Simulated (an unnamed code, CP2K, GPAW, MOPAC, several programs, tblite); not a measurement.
**What each method gives for GaBi (zincblende)**

GaBi (zincblende), relaxed with r2SCAN in the unnamed code, was computed with several methods. It is cubic, F-43m (No. 216); a = 6.358 Å in the conventional setting, 32.12 Å³ an atom. Around Ga lie 4 Bi at 2.75 Å; around Bi lie 4 Ga at 2.75 Å. The structure was generated, not taken from experiment, and needn't be the ground state; spin polarisation is off.

```cif
data_structure
_symmetry_space_group_name_H-M 'P 1'
_symmetry_Int_Tables_number 1
_cell_length_a 4.4957
_cell_length_b 4.4957
_cell_length_c 4.4957
_cell_angle_alpha 60.000
_cell_angle_beta 60.000
_cell_angle_gamma 60.000
_cell_volume 64.25
loop_
_atom_site_label
_atom_site_type_symbol
_atom_site_fract_x
_atom_site_fract_y
_atom_site_fract_z
_atom_site_occupancy
Ga1 Ga 0.00000 0.00000 0.00000 1
Bi1 Bi 0.25000 0.25000 0.25000 1
```

Gaps and times are for a single point on this cell; volume and bulk modulus come from each method's own relaxation or energy curve at fixed shape. Times are rough, from shared hosts (Arm Neoverse V1), and each method has its own mesh and cell size. PM6 (MOPAC): levels, charges or heat of formation failed a check of plausibility, so no values are given. PM6 (MOPAC), PM7 (MOPAC), GFN1-xTB (tblite), GFN2-xTB (tblite) treat a cluster of cells at its zone centre, which samples few k points: where these miss a band edge, the gap comes out too large for that reason alone. Gaps from k meshes are read at a limited set of points (mesh, symmetry points, PBE's band edges), so each method's own least gap may be somewhat smaller. xTB and the PM methods were fitted mostly to molecules, and can miss a solid's gap by electronvolts. Minimal bases can be far off for gaps. d marks a direct gap, i an indirect one (no mark: not told apart), a dash a value that wasn't computed or didn't pass its checks.

| method | kind | gap (eV) | own volume (Å³/atom) | bulk modulus (GPa) | atoms computed | processor time |
| --- | --- | --- | --- | --- | --- | --- |
| light PBE (260 eV and a coarse mesh) | light plane-wave | overlap 0.44 | – | – | 2 | 1.1 s |
| PM6 (MOPAC) | semi-empirical | – | – | – | 64 | – |
| GFN1-xTB (tblite) | tight binding | 0 | – | – | 64 | – |
| PBE/single zeta (GPAW) | small basis | overlap 0.30 | – | – | 2 | – |
| GFN2-xTB (tblite) | tight binding | 0 | 34.09 | 40 | 64 | – |
| PBE | semilocal | overlap 0.38 | 33.65 | 35 | 2 | 4.5 s |
| PM7 (MOPAC) | semi-empirical | 2.62 | 34.48 | 73 | 64 | – |
| PBE/SZV (CP2K) | small basis | 0 | 33.97 | 39 | 2 | – |
| r2SCAN | semilocal | overlap 0.16 | 32.12 | 43 | 2 | 12 s |
| PBE/DZVP (CP2K) | small basis | overlap 0.34 | 33.91 | 35 | 2 | – |

Volumes against r2SCAN's: GFN2-xTB (tblite) +6.1 %, PBE +4.8 %, PM7 (MOPAC) +7.3 %, PBE/SZV (CP2K) +5.8 %, PBE/DZVP (CP2K) +5.6 %.

With PBE and r2SCAN the bands overlap or touch, or nearly. Semilocal functionals can close a real gap, so this doesn't show a metal; small gaps of other methods may in turn close between the points read or with spin-orbit coupling, and the solid may be a semimetal.

Spin-orbit coupling is left out; in compounds of Pb, Bi, Tl or Hg it can lower a gap by up to about 1 eV, split its edges or invert the bands.
